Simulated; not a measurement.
## Charge transition levels of Si started at a second open point in α-quartz SiO2

Supercell of 73 atoms (a = 9.902 Å, b = 9.902 Å, c = 10.886 Å, α = 90.00°, β = 90.00°, γ = 120.00°), the single k point (¼, ¼, ¼) without its symmetry partners, the program with PAW and plane waves, without spin–orbit coupling. Each charge state was relaxed with PBEsol; other functionals are single points on PBEsol atoms; where several starts ran, each row takes the lowest. The valence top and gap of the host come from its small cell on a dense mesh, with the band extrema sought between the mesh points, lined up by the mean potential. Energies hold the monopole and alignment terms (assumed dielectric constant 4.5) and put the Fermi level at the host's valence top.

PBEsol (host gap 5.72 eV):

```csv
charge,energy less that of q = +2 (eV),moment (μB),nearest atoms to the placed atom or the middle of the vacant sites (Å)
+2,0.000,0 (no spin),"O 1.94, O 1.98, O 2.03, O 2.25"
0,6.516,0 (no spin),"O 1.94, O 1.94, Si 2.40, Si 2.41"
```

Where do the PBEsol transition levels lie? A level (q/q′) is [E(q′) − E(q)]/(q − q′).

Among the charges computed, from the valence top: (+2/0) at 3.26 eV, across charges that are missing here (it is a level only if those are never the lowest).

HSE06 (host gap 7.67 eV):

| charge | energy less that of q = +2 (eV) | moment (μB) | nearest atoms to the placed atom or the middle of the vacant sites (Å) |
| --- | --- | --- | --- |
| +2 | 0.000 | 0 (no spin) | O 1.94, O 1.98, O 2.03, O 2.25 |
| 0 | 9.193 | 0 (no spin) | O 1.94, O 1.94, Si 2.40, Si 2.41 |

Where do the HSE06 transition levels lie? A level (q/q′) is [E(q′) − E(q)]/(q − q′).

Among the charges computed, from the valence top: (+2/0) at 4.60 eV, across charges that are missing here (it is a level only if those are never the lowest).

Each state relaxed from few starts and may have missed a lower structure; the structure can change with the charge, also beyond the atoms listed.

The extra silicon is a deep two-electron donor with respect to the two charges compared: the doubly positive state is lower with the Fermi level below a point slightly above mid-gap, and the neutral one above it. This relative position is nearly the same in PBEsol and HSE06, although the level moves from 3.26 to 4.60 eV above the valence top, probably in large part because exact exchange lowers the oxygen 2p valence states.

The geometry suggests why the donor is deep. In the +2 state the silicon is surrounded by oxygen at distances well beyond a normal Si–O bond, as expected for an electron-poor cation drawing on the lone pairs of already bonded oxygens. In the neutral state two such contacts remain, while two silicon neighbours at 2.40 and 2.41 Å lie close to the bond length of elemental silicon. The two added electrons therefore probably occupy a localised orbital with Si–Si bonding character rather than a host conduction state. Whether a triplet would lie below the neutral state found here remains untested.

Wall-clock times, where recorded: PBEsol single point (4 runs, 2 to 72 atoms), 2.1 to 27 s each on 7 to 8 threads, plus one NVIDIA GB300 GPU for 2 of the runs; HSE06 single point (6 runs, 2 to 73 atoms), 3.9 s to 23 min each on 2 to 8 threads, plus one NVIDIA GB300 or H100 GPU for 3 of the runs; PBEsol relaxation (2 runs, 73 atoms), 34 to 82 s each on one NVIDIA H100 GPU, with 2 threads. They ran on 2 to 8 threads of AMD EPYC 7R13 or Arm Neoverse V2 (where recorded), plus one NVIDIA GB300 or H100 GPU for 7 of the runs. This isn't a like-for-like benchmark. Some machines were shared with other jobs. The program was a development build.
